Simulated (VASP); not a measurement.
Runs of VASP 6.6.1 on HoSe. Symmetry: Pm-3m, No. 221, cubic system. Conventional cell: a = 3.453 Å, b = 3.453 Å, c = 3.453 Å, α = 90.00°, β = 90.00°, γ = 90.00°. Ho (site symmetry m-3m) has 8 Se at 2.99 Å as nearest neighbours. Se (site symmetry m-3m) is surrounded by 8 Ho at 2.99 Å. The cell comes from a database or a generator and needn't be the stable form of this composition.

| level | gap on the mesh (eV) | pressure (GPa) | moment (μB) | relaxed volume (Å³/atom) |
| --- | --- | --- | --- | --- |
| revPBE+D3 | none | -0.1 | 3.28 | 23.09 |
| revPBE+D4 | none | -0.1 | 3.28 | (a) |
| revPBE+D2 | none | -0.1 | 3.49 | 23.34 |
| revPBE+dDsC | none | -0.1 | 3.49 | 22.79 |
| revPBE+D3(BJ) | none | 0.0 | (b) | 22.36 |
| revPBE | none | 0.0 | (c) | 24.22 |

Alike in all rows: task relaxation of cell and atoms; potentials or basis VASP PAW PBE potentials, release 64 (Ho, Se); spin collinear, ferromagnetic start; cell relaxed; k mesh 6 × 6 × 6; cutoff (eV) 600; smearing fermi-dirac 0.05 eV.

Fill in the values left out.

(a) 23.10; (b) 3.30; (c) 3.50.

Caveats: the magnetic or orbital state may not be the lowest; the PAW data sets were made with another functional, which shifts forces and pressure a little; spin-orbit coupling is left out, which moves the levels of the heavy elements; without U or exact exchange the f levels are misplaced, which can close gaps and shift moments and volumes; pairwise dispersion overbinds metals, which lowers pressure and volume (some runs); atom-pairwise D2, TS and ULG terms overbind metals (some runs); the volume moved by over 15 % at a fixed basis, so the end points are rough (some runs).

A k mesh can miss the band edges, and the runs leave out spin-orbit coupling on Ho, Se.

A gap of «none» marks a metal or a gap under the smearing width.

Not every run made on this cell is shown here.

Run times: 6 timed runs behind this (inputs of 2 atoms) took 1.9 to 4.9 min of wall time each (median 3.2 min), on one MPI rank of Intel Xeon 6975P-C (Granite Rapids). Of these: revPBE+D3(BJ) cell relaxation, 1.9 min; revPBE+D2 cell relaxation, 2.8 min; revPBE+D3 cell relaxation, 3.4 min; revPBE cell relaxation, 4.5 min; revPBE+D4 cell relaxation, 4.9 min. Launch command: `mpirun -np 1 vasp_std > vasp.out`. This isn't a like-for-like benchmark. The hosts were shared with other jobs.
